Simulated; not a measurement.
Theory: DFT PBE, scalar-relativistic, plane waves, PAW. All cells share a 420 eV cutoff and Γ-centred k meshes spaced at most about 0.3 Å⁻¹ (about 0.25 or finer for metals, 2π included). No spin polarisation.

These are static total energies at zero pressure.

Question: Order these relaxed structures of IrRu2 by energy, lowest first, with the energy over the lowest of them.
A.

```
Ru Ir
1.0
     4.28939    0.00000    0.00000
    -2.14469    3.71472    0.00000
     0.00000    0.00000    2.69768
Ru Ir
2 1
Direct
  0.33333 0.66667 0.50000
  0.66667 0.33333 0.50000
  0.00000 0.00000 0.00000
```

B.

```
Ru Ir
1.0
     2.73240    0.00000    0.00000
    -1.36620    2.36633    0.00000
     0.00000    0.00000   12.99663
Ru Ir
4 2
Direct
  0.33333 0.66667 0.08090
  0.33333 0.66667 0.41910
  0.66667 0.33333 0.58090
  0.66667 0.33333 0.91910
  0.33333 0.66667 0.75000
  0.66667 0.33333 0.25000
```

C.

```
Ru Ir
1.0
     0.00000    3.53749    3.53749
     3.53749    0.00000    3.53749
     3.53749    3.53749    0.00000
Ru Ir
4 2
Cartesian
  4.4219 4.4219 4.4219
  4.4219 2.6531 2.6531
  2.6531 2.6531 4.4219
  2.6531 4.4219 2.6531
  0.0000 0.0000 0.0000
  1.7687 1.7687 1.7687
```

Answer: B (0 meV/atom), A (275 meV/atom), C (676 meV/atom). Forms: B P6_3/mmc; A P6/mmm; C cubic Laves (C15) type, Fd-3m. Counting all near atoms (those within 1.25 times the shortest distance at each site; a plus sign parts nearer from farther groups): B has Ru 12, Ir 12; A has Ru 11, Ir 14; C has Ru 6+6, Ir 16. All come from invented guesses.

Spin–orbit coupling, which can matter for Ir, is left out. Cells relaxed within their symmetry can be saddle points. Some candidate types were left out of the draw beforehand, so a known form may be missing.
